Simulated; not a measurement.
A crystal relaxed with r2SCAN has space group P-43m (No. 215) and a = 5.256 Å.

```csv
atom,site,x,y,z
Xx,1a,0.0000,0.0000,0.0000
P,4e,0.2268,0.2268,0.2268
Al,3c,0.5000,0.5000,0.0000
```

r2SCAN gives an indirect gap of 1.31 eV, from Γ to R; the least direct gap is 1.56 eV at M–Γ (0.80 of the way from M). HSE06 gives an indirect gap of 1.78 eV, from Γ to R; the least direct gap is 1.99 eV at M–Γ (0.80 of the way from M). PBE gives an indirect gap of 1.07 eV, from Γ to R; the least direct gap is 1.31 eV at M–Γ (0.80 of the way from M). Meshes: r2SCAN 6×6×6, HSE06 4×4×4, PBE 6×6×6. r2SCAN's ε∞ is 8.3 in all directions.

**Question.** Which element is Xx?
A. In
B. B
C. Ga
D. Tl

**Answer.** B. Xx is B: an ordered 8-atom cell of Al₃BP₄ on the zincblende lattice (P-43m). B is surrounded by 4 P at 2.06 Å; P is surrounded by 1 B at 2.06 Å and 3 Al at 2.35 Å; Al is surrounded by 4 P at 2.35 Å.

The calculation is spin-unpolarised, and the structure need not be a phase that has been made.

The meshes of the hybrids are coarse, so their gaps aren't converged to the digits shown.

Run times: 7 timed runs behind this (inputs of 8 atoms) took 4.8 to 62 s of wall time each (median 25 s), on 4 threads of AMD EPYC 7571 or Arm Neoverse V1. Among them: PBE band structure, 4.8 s; HSE06 single point, 62 s. Each time covers all that its run computed. The hosts were shared, so the times are rough. The program was a development build.
